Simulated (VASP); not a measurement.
# BN in VASP: a series of runs

One slab, BN, is run at these levels: PBE+D3(BJ); tasks: single point, relaxation of the atoms.

Program: VASP 6.6.1. These are calculated values, not measurements. Logs are shortened: lines on timing, memory, paths and dates and some standing lists are left out, and cuts for length are marked.

## (1) The cell of the first run

The cell holds a slab with vacuum, 2 atoms: a = 2.634 Å, b = 2.541 Å, c = 28.000 Å, α = 90.00°, β = 90.00°, γ = 121.22°.

The cell was built by a generator and needn't be a form met in nature.

## (2) Single point, PBE+D3(BJ) (strain along x +0.050, atoms relaxed)

File INCAR:

```
SYSTEM = BN
PREC = Accurate
ENCUT = 520
EDIFF = 1E-7
ISMEAR = 0
SIGMA = 0.02
LREAL = .False.
LASPH = .True.
NELM = 100
ALGO = Fast
ISIF = 2
LWAVE = .False.
LCHARG = .True.
LDIPOL = .True.
IDIPOL = 3
DIPOL = 0.5 0.5 0.500
GGA = PE
IVDW = 12
LELF = .True.
LVHAR = .True.
LVACPOTAV = .True.
NBANDS = 11
```

File KPOINTS:

```
Automatic mesh
0
Gamma
  12 12 1
  0 0 0
```

File POSCAR:

```
BN
1.0
    2.6342817570      0.0000000000      0.0000000000
   -1.3171408785      2.1727189736      0.0000000000
    0.0000000000      0.0000000000     28.0000000000
B N
1 1
Direct
    0.3320556544      0.6641113088      0.5000000000
    0.6679443456      0.3358886912      0.5000000000
```

Potentials or basis: VASP PAW PBE potentials, release 64 (B, N).

Started as:

```sh
$ cat potpaw_PBE.64/B/POTCAR potpaw_PBE.64/N/POTCAR > POTCAR
$ mpirun -np 1 vasp_std > vasp.out
```

OUTCAR:

```text
SYSTEM = BN
   PREC = Accurate
   ENCUT = 520
   EDIFF = 1E-7
   ISMEAR = 0
   LREAL = .False.
   LASPH = .True.
   NELM = 100
   ISIF = 2
   GGA = PE
   IVDW = 12
 IVDW          = 12

 ion  position               nearest neighbor table
   1  0.332  0.664  0.500-   2 1.46   2 1.50   2 1.50
   2  0.668  0.336  0.500-   1 1.46   1 1.50   1 1.50

  Warning from LATTYP: Monoclinic adjustment (A1->A3, A2->A1, A3->A2)!
  LATTYP: Found a base centered orthorhombic cell.
 ALAT       =     2.6342817570
 B/A-ratio  =     1.6495721977
 C/A-ratio  =    10.6290832124

  Lattice vectors:

 A1 = (   1.3171408785,  -2.1727189736,   0.0000000000)
 A2 = (   1.3171408785,   2.1727189736,   0.0000000000)
 A3 = (   0.0000000000,   0.0000000000,  28.0000000000)

Analysis of symmetry for initial positions (statically):
=====================================================================
 Subroutine PRICEL returns:
 Original cell was already a primitive cell.

 Routine SETGRP: Setting up the symmetry group for a
 base centered orthorhombic supercell.

 Subroutine GETGRP returns: Found  4 space group operations
 (whereof  4 operations were pure point group operations)
 out of a pool of  8 trial point group operations.

The static configuration has the point symmetry C_2v.

Analysis of symmetry for dynamics (positions and initial velocities):
=====================================================================
 Subroutine PRICEL returns:
 Original cell was already a primitive cell.

 Routine SETGRP: Setting up the symmetry group for a
 base centered orthorhombic supercell.

 Subroutine GETGRP returns: Found  4 space group operations
 (whereof  4 operations were pure point group operations)
 out of a pool of  8 trial point group operations.

The dynamic configuration has the point symmetry C_2v.

 Subroutine INISYM returns: Found  4 space group operations
 (whereof  4 operations are pure point group operations),
 and found     1 'primitive' translations

----------------------------------------------------------------------------------------

                                     Primitive cell

  volume of cell :     160.2595

  direct lattice vectors                    reciprocal lattice vectors
     2.634281757  0.000000000  0.000000000     0.379610115  0.230126402  0.000000000
    -1.317140879  2.172718974  0.000000000     0.000000000  0.460252804  0.000000000
     0.000000000  0.000000000 28.000000000     0.000000000  0.000000000  0.035714286

  length of vectors
     2.634281757  2.540780949 28.000000000     0.443916659  0.460252804  0.035714286

  position of ions in fractional coordinates (direct lattice)
     0.332055654  0.664111309  0.500000000
[... 97 lines left out ...]
     AMIX     =   0.40;   BMIX     =  1.00
     AMIX_MAG =   1.60;   BMIX_MAG =  1.00
  volume/ion in A,a.u.               =      80.13       540.74
  Fermi-wavevector in a.u.,A,eV,Ry     =   0.602787  1.139101  4.943699  0.363352
  Thomas-Fermi vector in A             =   1.655525
   LORBIT       =      0    0 simple, 1 ext, 2 COOP (PROOUT), +10 PAW based schemes
   GGA     = PE    functional components
   LHFCALC =     F    Hartree Fock is set to
   AEXX    =    0.0000 exact exchange contribution
   IVDW    =    12    specifies the selected vdW correction
   LEPSILON=     F    determine dielectric tensor
   LRPA    =     F    only Hartree local field effects (RPA)
 non-spin polarized calculation
 RMM-DIIS sequential band-by-band and
 Gauss-broadening in eV      SIGMA  =   0.02
  energy-cutoff  :      520.00
  volume of cell :      160.26
 maximum number of plane-waves:      4365
   NGX =  9   NGY =  9   NGZ =105

 number of electron       7.9999999 magnetization

 dipolmoment           0.000000      0.000000     -0.000000 electrons x Angstroem

 Free energy of the ion-electron system (eV)
  ---------------------------------------------------
  ext. energy  EPLUGINS =         0.00000000
  ---------------------------------------------------
  free energy    TOTEN  =       -17.49625991 eV

  energy without entropy =      -17.49625991  energy(sigma->0) =      -17.49625991

 E-fermi :  -4.8306     XC(G=0):  -1.4957

 val. band max:       -4.9753980522   @ k =   0.3333   0.3333   0.0000
 cond. band min:      -0.4784359001   @ k =   0.3333   0.3333   0.0000
 fundamental gap:      4.4969621521
 Fermi energy:        -4.8305595352

 k-point     1 :       0.0000    0.0000    0.0000
  band No.  band energies     occupation
      1     -22.1842      2.00000
      2      -9.8266      2.00000
      3      -6.5775      2.00000
      4      -6.1995      2.00000
      5      -0.2314      0.00000
      6       0.6936      0.00000
      7       0.9795      0.00000
      8       1.3569      0.00000
      9       1.5624      0.00000
     10       2.3544      0.00000
     11       5.8114      0.00000
[... 309 lines left out ...]
 k-point    24 :       0.4167    0.1667    0.0000
  band No.  band energies     occupation
      1     -19.1876      2.00000
      2     -13.2761      2.00000
      3     -10.1024      2.00000
      4      -5.5586      2.00000
      5      -0.3504      0.00000
      6       6.1881      0.00000
      7       7.5521      0.00000
      8       7.7701      0.00000
      9       8.3651      0.00000
     10       8.7546      0.00000
     11       8.8566      0.00000

 [... further k-points ...]

------------------------ aborting loop because EDIFF is reached ----------------------------------------

 vacuum level on the upper side and lower side of the slab       (xc-potential included)        -0.083        -0.083

 Edisp (eV)   -0.14666

 E8    (eV) :    -0.0471

  FORCE on cell =-STRESS in cart. coord.  units (eV):
  Direction    XX          YY          ZZ          XY          YZ          ZX
  --------------------------------------------------------------------------------------
  -------------------------------------------------------------------------------------
  Total      -4.51903    -0.96207    -0.01733     0.00000     0.00000     0.00000
  in kB     -45.17854    -9.61823    -0.17327     0.00000     0.00000     0.00000
  external pressure =      -18.32 kB  Pullay stress =        0.00 kB

 VOLUME and BASIS-vectors are now :
 -----------------------------------------------------------------------------
  energy-cutoff  :      520.00
  volume of cell :      160.26
      direct lattice vectors                 reciprocal lattice vectors
     2.634281757  0.000000000  0.000000000     0.379610115  0.230126402  0.000000000
    -1.317140879  2.172718974  0.000000000     0.000000000  0.460252804  0.000000000
     0.000000000  0.000000000 28.000000000     0.000000000  0.000000000  0.035714286

 POSITION                                       TOTAL-FORCE (eV/Angst)
 -----------------------------------------------------------------------------------
      0.00000      1.44293     14.00000         0.000000      0.005050      0.000000
      1.31714      0.72979     14.00000        -0.000000     -0.005050      0.000000
 -----------------------------------------------------------------------------------
    total drift:                                0.000002     -0.000016      0.000000

  FREE ENERGIE OF THE ION-ELECTRON SYSTEM (eV)
  ---------------------------------------------------
  free  energy   TOTEN  =       -17.6429153176 eV

  energy  without entropy=      -17.6429153176  energy(sigma->0) =      -17.64291532

 vacuum level on the upper side and lower side of the slab         0.934         0.934
```

stdout:

```text
POSCAR found type information on POSCAR B N
 POSCAR found :  2 types and       2 ions
 scaLAPACK will be used
 LDA part: xc-table for (Slater+PW92), standard interpolation
 POSCAR, INCAR and KPOINTS ok, starting setup
 FFT: planning ... GRIDC
 FFT: planning ... GRID_SOFT
 FFT: planning ... GRID
 WAVECAR not read
 entering main loop
```

Run time: 2.8 min. Hardware: 1 thread of Intel Xeon Platinum 8259CL at 2.50GHz (Skylake/Cascade Lake), shared host; peak memory 0.31 GiB.

What came out:

```yaml
Free_energy: -17.6429 eV
Largest_force: 0.005 eV/Å
Band_gap_on_the_k_mesh: 4.50 eV, direct
Dispersion_energy_per_atom: -0.073 eV
Ionisation_potential_of_the_upper_face: 5.91 eV
```

Forces in eV/Å, atoms in the order of the input:
```
B    0.000  0.005  0.000
N    0.000 -0.005  0.000
```

Levels at points of the mesh, in eV from the valence-band top:
```
           k point  band 1  band 2  band 3  band 4  band 5  band 6  band 7  band 8
(0.00, 0.00, 0.00)  -17.21   -4.85   -1.60   -1.22    4.74    5.67    5.95    6.33
(0.50, 0.00, 0.00)  -14.45   -8.64   -3.74   -0.94    4.57    9.41   11.99   12.47
(0.00, 0.50, 0.00)  -14.14   -8.44   -4.49   -0.59    4.79    8.10   12.50   12.93
```

## (3) Relaxation of the atoms, PBE+D3(BJ) (strain along x +0.050, atoms relaxed)

File INCAR:

```
  ALGO = Normal
  DIPOL = 0.5 0.5 0.500
  EDIFF = 1E-7
  EDIFFG = -0.01
  ENCUT = 520
  GGA = PE
  IBRION = 2
  IDIPOL = 3
  ISIF = 2
  ISMEAR = 0
  IVDW = 12
  LASPH = True
  LCHARG = False
  LDIPOL = True
  LREAL = False
  LWAVE = False
  NELM = 100
  NSW = 60
  PREC = Accurate
  SIGMA = 0.02
```

File KPOINTS:

```
k-points
0
Gamma
  12 12 1
```

File POSCAR:

```
BN
1.0
    2.6342817570      0.0000000000      0.0000000000
   -1.3171408785      2.1727189736      0.0000000000
    0.0000000000      0.0000000000     28.0000000000
B N
1 1
Direct
    0.3333333333      0.6666666667      0.5000000000
    0.6666666667      0.3333333333      0.5000000000
```

Potentials or basis: VASP PAW PBE potentials, release 64 (B, N).

Started as:

```sh
$ cat potpaw_PBE.64/B/POTCAR potpaw_PBE.64/N/POTCAR > POTCAR
$ mpirun -np 1 vasp_std > vasp.out
```

Wall time 2.8 min (1 thread of Intel Xeon Platinum 8259CL at 2.50GHz (Skylake/Cascade Lake), shared host); peak memory 0.3 GiB.

Results (log left out):

* Free energy: -17.6429 eV
* Energy gained by relaxing: 1.1 meV/atom
* Ionic steps: 3
* Band gap on the k mesh: 4.50 eV, direct
* Dispersion energy per atom: -0.073 eV

The path:
```
step  energy change (eV)  largest force (eV/Å)  pressure (GPa)
   1              0.0000                0.3948           -1.80
   2              0.0105                0.9152           -1.87
   3             -0.0021                0.0000           -1.83
```

Final structure:
```xyz
2
Lattice="2.6343 0.0000 0.0000 -1.3171 2.1727 0.0000 0.0000 0.0000 28.0000" Properties=species:S:1:pos:R:3 pbc="T T T"
B     0.0000    1.4430   14.0000
N     1.3171    0.7297   14.0000
```

Levels at points of the mesh, in eV from the valence-band top:
```csv
k point,band 1,band 2,band 3,band 4,band 5,band 6,band 7,band 8
"(0.00, 0.00, 0.00)",-17.21,-4.85,-1.60,-1.23,4.74,5.66,5.95,6.34
"(0.50, 0.00, 0.00)",-14.45,-8.64,-3.74,-0.94,4.57,9.41,11.99,12.47
"(0.00, 0.50, 0.00)",-14.14,-8.44,-4.49,-0.59,4.78,8.10,12.50,12.92
```
